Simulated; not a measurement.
## How well defined is a computed U? GdSe by linear response

```xyz
2
Lattice="0.0000 2.8855 2.8855 2.8855 0.0000 2.8855 2.8855 2.8855 0.0000" Properties=species:S:1:pos:R:3 pbc="T T T"
Gd    2.8855    2.8855    2.8855
Se    0.0000    0.0000    0.0000
```

Plane waves and PAW, scalar-relativistic (no spin–orbit coupling), 8×8×8 k-mesh, space group Fm-3m; spin: collinear, parallel start. U acts on the Gd 4f shell and is computed by perturbation theory on the q mesh given, once.

Question: What U results, and how much does the protocol matter?

Answer: 
| functional | mode | start | q mesh | projectors | cutoff (eV) | U (eV) | occupation in the last response cycle | gap with U | largest moment with U (μB) |
| --- | --- | --- | --- | --- | --- | --- | --- | --- | --- |
| PBE | one shot | U = 0 | 2×2×2 | all electron orthogonalised atomic | 420 | Gd 4f: 5.58 | 7.25 | zero (metallic on this mesh) | 7.09 |
| PBE | one shot | U = 0 | 2×2×2 | orthogonalised atomic | 420 | Gd 4f: 5.02 | 7.27 | zero (metallic on this mesh) | 7.08 |

With all else alike, changing the projectors from all electron orthogonalised atomic to orthogonalised atomic moves U by -0.56 eV. The values for Gd 4f spread over 0.6 eV, so a U holds for its own projectors and protocol alone. Of 5 runs of this kind 3 are left out: 1 didn't converge, 1 repeats the settings of a row above, 1 is in doubt (a U out of range, a response too weak to invert, a state that may not be the lowest or a known fault).

Caveats: filled bands differ between k-points; near a full or half-full shell U depends strongly on the state from which it is measured; only parallel moments were run, and the real order may differ; the q mesh wasn't varied.

Run times: of two timed runs behind this (inputs of 2 atoms), the shorter took 16 s of wall time and the longer 18 s, on 4 threads of Intel Xeon 6975P-C (Granite Rapids). Launch command: `dft run input.yaml --threads 4 --pin off --max-ram 6144MiB --backend cpu --events-out ev --progress --plain --runs-dir out`. The hosts were shared with other jobs. The program was a development build.
